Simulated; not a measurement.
# GdCu2Si2 (ThCr2Si2 type): a single-point run

The task is a single-point run on GdCu2Si2 (ThCr2Si2 type). The structure is shown as the input types it.

Computed with an electronic-structure code (DFT PBE, scalar-relativistic, plane waves, PAW, unless a step's input says otherwise).

1 further run of the same task is left out (it didn't finish).

## (1) The system as given

The structure is tetragonal, space group I4/mmm (No. 139). Conventional cell: a = 4.012 Å, b = 4.012 Å, c = 9.971 Å, α = 90.00°, β = 90.00°, γ = 90.00°. Around Gd (site symmetry 4/mmm) lie 8 Si at 3.07 Å and 8 Cu at 3.20 Å. Cu (site symmetry -4m2) has 4 Si at 2.40 Å as nearest neighbours. Around Si (site symmetry 4mm) lie 1 Si at 2.37 Å and 4 Cu at 2.40 Å and 4 Gd at 3.07 Å.

Coordinates:

```
CELL_PARAMETERS angstrom
-2.00586 2.00586 4.98539
2.00586 -2.00586 4.98539
2.00586 2.00586 -4.98539
ATOMIC_POSITIONS crystal
Gd 0.00000 0.00000 0.00000
Cu 0.75000 0.25000 0.50000
Cu 0.25000 0.75000 0.50000
Si 0.38135 0.38135 0.00000
Si 0.61865 0.61865 0.00000
```

## (2) Running it

input.yaml

```yaml
crystal:
  lattice:
    - [-2.0058560422, 2.0058560422, 4.985391458]
    - [2.0058560422, -2.0058560422, 4.985391458]
    - [2.0058560422, 2.0058560422, -4.985391458]
  atoms:
    - { symbol: Gd, position: [0.0, 0.0, 0.0], spin: 7.0 }
    - { symbol: Cu, position: [0.75, 0.25, 0.5] }
    - { symbol: Cu, position: [0.25, 0.75, 0.5] }
    - { symbol: Si, position: [0.3813460907, 0.3813460907, 0.0] }
    - { symbol: Si, position: [0.6186539093, 0.6186539093, 0.0] }
basis:
  ecutwfc: 420
  ecutrho_ratio: 4
kpoints:
  mp_grid: { grid: [1, 1, 1] }
hamiltonian:
  xc: pbe
scf:
  occupations: { method: gaussian, width: 0.05 }
  max_iter: 75
output:
  forces: true
  stress: true
magnetization:
  spin_polarized: true
```

Launch:

```sh
dft run input.yaml --threads 4 --pin off --max-ram 8192MiB --backend cpu --events-out ev --progress --plain --runs-dir out
```

Q: Will this input give a usable result? If not, why, and what should change?

This run ends as converged, with warnings (stability check not made). Convergence says nothing about whether the input makes sense.

The suspect setting: kpoints.mp_grid.grid is [1, 1, 1]. Band dispersion is ignored when only one k-point is used.

The test: set kpoints.mp_grid.grid to [10, 10, 10].

Run time: one of the runs behind this (5 atoms in its input, 3 SCF iterations), took 2.4 min of wall time on 4 threads of AMD EPYC (Zen 3), with a peak memory of 1.6 GiB. The host was shared, so the time is rough. The program was a development build.
